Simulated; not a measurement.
**AlGaN₂ (ordering on zincblende): the band gap by level of theory**

All numbers come from an electronic-structure code. All values are calculated for a non-magnetic cell, which may be hypothetical.

AlGaN₂, ordered on the zincblende lattice (R3m) with 8 atoms a cell, relaxed with r2SCAN. The symmetry is R3m (No. 160, trigonal); conventional cell a = 3.135 Å, c = 30.732 Å, 10.90 Å³ an atom. Around Al lie 4 N at 1.88–1.91 Å; around Al lie 4 N at 1.89–1.91 Å; around Ga lie 4 N at 1.93–1.96 Å; around Ga lie 4 N at 1.93–1.94 Å; around N lie 4 Al at 1.89–1.91 Å; around N lie 3 Al at 1.91 Å and 1 Ga at 1.96 Å; around N lie 4 Ga at 1.93–1.94 Å; around N lie 1 Al at 1.88 Å and 3 Ga at 1.93 Å.

```xyz
8
Lattice="1.5676 0.9051 10.2440 -1.5676 0.9051 10.2440 0.0000 -1.8102 10.2440" Properties=species:S:1:pos:R:3 pbc="T T T"
Al    1.5676    0.9051   10.2172
Al    0.0000    0.0000    7.7093
Ga    0.0000    0.0000   15.3938
Ga    0.0000    0.0000   23.0229
N     0.0000    0.0000    9.6042
N     0.0000    0.0000   17.3523
N     0.0000    0.0000   24.9669
N     0.0000    0.0000    1.8565
```

Relaxed lattice by functional, symmetry kept:
```
functional    k mesh  a (Å)   c (Å)  volume (Å³/atom)
       PBE  10×10×10  3.165  31.020             11.21
    r2SCAN     8×8×8  3.135  30.732             10.90
```

On this one geometry the levels give:

| level | k mesh | gap (eV) | kind | edges | least direct gap (eV) | rough cost |
| --- | --- | --- | --- | --- | --- | --- |
| PBE | 10×10×10 | 2.58 | direct | Γ | 2.58 | 28 core-seconds |
| PBE+SOC | 10×10×10 | 2.58 | direct | Γ | 2.58 | 2.1 core-minutes |
| r2SCAN | 10×10×10 | 3.07 | direct | Γ | 3.07 | 40 core-seconds |
| HSE06 | 6×6×6 | 3.87 | direct | Γ | 3.87 | 10 core-minutes |
| PBE0 | 6×6×6 | 4.58 | direct | Γ | 4.58 | 10 core-minutes |

PBE: smearing of 0.02 eV; the others have fixed occupations.
Wave cutoffs: 420 eV, 500 eV (r2SCAN).
Costs come from shared machines and give only the order; PBE's includes the band path. The runs had 4 threads of AMD EPYC 9R14 (Zen 4), with other jobs on the host.

HSE06 gives a direct gap of 3.87 eV at Γ. Spin-orbit coupling changes the PBE gap by -0.005 eV, to 2.58 eV.

r2SCAN covers 38 % of the step from PBE to HSE06, while HSE06 needs about 16 times r2SCAN's rough cost (on a coarser mesh). Spin-orbit coupling moves the least or the direct gap by up to 0.01 eV, so it can be left out where a tenth of an eV counts. All these functionals give a gap of the same kind, direct.

Only the levels marked +SOC include spin-orbit coupling.
